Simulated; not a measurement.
# Cohesive energies along the 3d metals

Theory: DFT, r2SCAN, plane waves (500 eV) with PAW, scalar-relativistic. (PAW data from PBE, frozen cores regenerated.)

The free atom is spin-polarised, without symmetry, in a box of 14 × 14.4 × 14.8 Å, in the lowest state that the tried spin starts reached (hybrids start from one state alone); no zero-point energy, no spin-orbit coupling, no dispersion.

(1) Rank by cohesive energy per atom, weakest first.
A. vanadium (bcc)
B. scandium (hcp)
C. copper (fcc)
D. chromium (bcc)
E. manganese (alpha-Mn (A12))
F. zinc (hcp)

Real chromium orders in an incommensurate spin-density wave, which this two-atom cell only mimics. Real scandium is paramagnetic; a moment here is an artefact of the functional.

Answers

(1) F (1.47 eV), E (3.12 eV), D (3.49 eV), C (3.89 eV), B (4.03 eV), A (4.67 eV).

Cost: 12 timed runs behind this took 6 s to 14 min of wall time each (median 2.2 min), on 1 to 8 threads of various Arm Neoverse and Intel Xeon processors (where recorded). Some hosts were shared with other jobs. The program was a development build.
